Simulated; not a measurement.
Method: DFT PBE, scalar-relativistic, plane waves, PAW. All cells share a 420 eV cutoff and Γ-centred k meshes spaced at most about 0.3 Å⁻¹ (about 0.25 or finer for metals, 2π included). No spin polarisation.

These are static total energies at zero pressure.

**Question.** Which of these relaxed structures of YbSi2Os2 is the lowest in energy?
A.

```
CELL_PARAMETERS angstrom
-2.07794 2.07794 4.88501
2.07794 -2.07794 4.88501
2.07794 2.07794 -4.88501
ATOMIC_POSITIONS crystal
Yb 0.00000 0.00000 0.00000
Si 0.62750 0.62750 0.00000
Si 0.37250 0.37250 0.00000
Os 0.25000 0.75000 0.50000
Os 0.75000 0.25000 0.50000
```

B.

```
CELL_PARAMETERS angstrom
3.99321 0.00000 0.00000
-1.99660 3.45822 0.00000
0.00000 0.00000 6.68401
ATOMIC_POSITIONS crystal
Yb 0.00000 0.00000 0.00000
Si 0.33333 0.66667 0.28358
Si 0.66667 0.33333 0.71642
Os 0.33333 0.66667 0.64654
Os 0.66667 0.33333 0.35346
```

C.

```
CELL_PARAMETERS angstrom
-2.07529 2.07529 5.02878
2.07529 -2.07529 5.02878
2.07529 2.07529 -5.02878
ATOMIC_POSITIONS crystal
Yb 0.00000 0.00000 0.00000
Si 0.75000 0.25000 0.50000
Si 0.25000 0.75000 0.50000
Os 0.62133 0.62133 0.00000
Os 0.37867 0.37867 0.00000
```

**Answer.** A. The next of these, C, lies 226 meV/atom higher. Forms: A I4/mmm; C I4/mmm; B P-3m1. Counting Si atoms around Os and Yb (those within 1.25 times the shortest such distance or 1.15 times the sum of covalent radii, 1.27 where that leaves under three; a plus sign parts nearer from farther groups): A has Yb 8+2, Os 4; C has Yb 8, Os 4; B has Yb 6, Os 4. A holds Si–Si pairs (shortest 2.49 Å) (bonds between like non-metal atoms; other contacts aren't counted). Origin: A, reached from a cell as deposited in COD, among other starts; B and C, invented.

These runs have no spin–orbit coupling, which can matter for Os. The 4f shell of Yb is treated without a Hubbard U. Cells relaxed within their symmetry can be saddle points. Some types were kept out of the candidates beforehand, so the set may lack a known form.
